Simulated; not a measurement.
A crystal relaxed with r2SCAN+rVV10 in a plane-wave code has space group Pmmn:1 (No. 59) and a = 3.303 Å, b = 13.117 Å, c = 5.723 Å.

| atom | site | x | y | z |
| --- | --- | --- | --- | --- |
| Mo | 2a | 0.5000 | 0.5000 | 0.5822 |
| Xx | 4e | 0.0000 | 0.6267 | 0.4164 |
| W | 2b | 0.0000 | 0.5000 | 0.0845 |
| Xx | 4e | 0.5000 | 0.6265 | 0.9168 |

The r2SCAN gap is indirect, 1.05 eV (Γ to Z–U (0.40 of the way from Z)), below the direct gap of 1.36 eV at Γ–X (0.70 of the way from Γ). A second conduction valley, at Γ–X (0.70 of the way from Γ), lies only 27 meV higher, so their order isn't settled. The HSE06 gap is indirect, 1.43 eV (Γ to Z–U (0.40 of the way from Z)), below the direct gap of 1.68 eV at Γ–X (0.70 of the way from Γ). A second conduction valley, at Γ–X (0.70 of the way from Γ), lies only 18 meV higher, so their order isn't settled. Meshes: r2SCAN 8×2×4, HSE06 4×2×4.

**Question.** Which element is Xx?
A. S
B. Te
C. Se
D. O

**Answer.** C. Xx is Se: a 12-atom cell of MoWSe4 built on the 2H bulk structure (relaxed group Pmmn). Around Mo lie 6 Se at 2.53 Å; around Se lie 1 W at 2.52 Å and 2 Mo at 2.53 Å; around W lie 6 Se at 2.52–2.53 Å; around Se lie 2 W at 2.53 Å and 1 Mo at 2.53 Å.

(Calculated; spin-unpolarised; the phase may be known or hypothetical.)

No spin-orbit coupling is included; it can move band edges with weight on the heavy atoms by tenths of an eV.

Where an edge lies off the special points, it is a point of the mesh or the k point where a search put PBE's edge or least direct gap, reused for the other functionals, whose own edges may lie a little apart.

The meshes of the hybrids are coarse, so their gaps aren't converged to the digits shown.

Cost: 6 timed runs behind this (inputs of 12 atoms) took 22 s to 4.6 min of wall time each (median 60 s), on one NVIDIA H100 GPU, with 2 threads of AMD EPYC 7R13 (Zen 3). Among them: r2SCAN single point, 34 s; PBE band structure, 43 s; r2SCAN+rVV10 relaxation, 77 s; HSE06 single point, 4.1 min. This isn't a like-for-like benchmark. The hosts were shared, so the times are rough. The program was a development build.
